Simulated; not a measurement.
Single points with r2SCAN, PAW, spin-restricted, at the geometries given.

Problem. Rank them by the largest force on an atom, smallest first.
A.
SrZn2Sb2 (500 eV, 5×5×3 mesh on the cell that ran, as a rule the primitive one, tetrahedron)
```
Zn Sr Sb
1.0
     2.19633    3.81302    0.14966
    -2.23577    3.83578    0.14854
     0.00191    0.29521    7.79352
Zn Sr Sb
2 1 2
Direct
  0.34963 0.34241 0.64898
  0.69821 0.68322 0.37044
  0.99277 0.95464 0.99130
  0.34637 0.32416 0.26715
  0.68820 0.65448 0.72676
```
B.
NaTe2MoCl6 (500 eV, 6×6×6 mesh on the cell that ran, as a rule the primitive one, fermi-dirac 0.0163 eV)
```cif
data_structure
_symmetry_space_group_name_H-M 'Fm-3m'
_symmetry_Int_Tables_number 225
_cell_length_a 9.9773
_cell_length_b 9.9773
_cell_length_c 9.9773
_cell_angle_alpha 90.000
_cell_angle_beta 90.000
_cell_angle_gamma 90.000
_cell_volume 993.21
loop_
_atom_site_label
_atom_site_type_symbol
_atom_site_symmetry_multiplicity
_atom_site_Wyckoff_symbol
_atom_site_fract_x
_atom_site_fract_y
_atom_site_fract_z
_atom_site_occupancy
Te1 Te 8 c 0.25000 0.25000 0.75000 1
Mo1 Mo 4 b 0.50000 0.00000 0.00000 1
Cl1 Cl 24 e 0.73504 0.00000 0.00000 1
Na1 Na 4 a 0.00000 0.00000 0.00000 1
```
C.
LuTa3 (500 eV, 8×8×8 mesh on the cell that ran, as a rule the primitive one, fermi-dirac 0.1 eV)
```cif
data_structure
_symmetry_space_group_name_H-M 'Pm-3m'
_symmetry_Int_Tables_number 221
_cell_length_a 4.2176
_cell_length_b 4.2176
_cell_length_c 4.2176
_cell_angle_alpha 90.000
_cell_angle_beta 90.000
_cell_angle_gamma 90.000
_cell_volume 75.03
loop_
_atom_site_label
_atom_site_type_symbol
_atom_site_symmetry_multiplicity
_atom_site_Wyckoff_symbol
_atom_site_fract_x
_atom_site_fract_y
_atom_site_fract_z
_atom_site_occupancy
Ta1 Ta 3 c 0.00000 0.50000 0.50000 1
Lu1 Lu 1 a 0.00000 0.00000 0.00000 1
```

Solution. C (0.00 eV/Å), B (0.50 eV/Å), A (0.73 eV/Å).

Origins: LuTa3, a known structure type with other elements, at an estimated volume; SrZn2Sb2, a known structure type with other elements, at an estimated volume; NaTe2MoCl6, a known structure type with other elements, at an estimated volume. Caveats for one or more cells: empty levels are not fully converged; forces and stress under tetrahedra may miss the slope of the energy; many states at the Fermi level without spin polarisation, so a magnetic state may lie lower.

Run times: 3 timed runs behind this (inputs of 4 to 10 atoms) needed 22 s to 2.5 min of wall time each, on one thread (processor not recorded). The program was a development build.
